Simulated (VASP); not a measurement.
The system is CrTe.

```xyz
2
Lattice="0.0000 2.9897 2.9897 2.9897 0.0000 2.9897 2.9897 2.9897 0.0000" Properties=species:S:1:pos:R:3 pbc="T T T"
Cr    2.9897    2.9897    2.9897
Te    0.0000    0.0000    0.0000
```

The cell comes from a database or a generator and needn't be the stable form of this composition.

Base run:

```yaml
Program: VASP 6.6.1
Functional: PBE
Potentials_or_basis: VASP PAW PBE potentials, release 64 (Cr_pv, Te)
Cutoff: 520 eV
k_mesh: 6 × 6 × 6
Occupations: gaussian, width 0.05 eV
Spin: collinear spin, ferromagnetic start
Starting_moments: "[3.0, 0.0] μB"
Hubbard_terms: Cr d U = 5 eV
```

Its results: pressure -2.8 GPa; site moments Cr +4.11; Te -0.30 μB.

Task: The run is repeated on the same cell with these changes: further incar settings from ALGO = Fast; EDIFF = 1e-07; NBANDS = 20 to ALGO = Fast; EDIFF = 1e-06; NBANDS = 20; fixed moment from none to 1 μB. What comes out?

Result: Pressure -2.4 GPa; site moments Cr +1.07; Te -0.12 μB.

Caveats: a cell with one magnetic atom can't hold antiferromagnetic order, which such compounds often take; the U is typed as a test and isn't derived for this compound; the moment is held away from its start (some runs); the total moment is fixed, so each spin has its own Fermi level (some runs).

Of two timed runs behind this (PBE+U single point; inputs of 2 atoms), the shorter took 44 s of wall time and the longer 49 s, on one MPI rank of Intel Xeon Platinum 8488C (Sapphire Rapids). Launch command: `mpirun -np 1 vasp_std > vasp.out`. The hosts were shared with other jobs, which can slow a run.
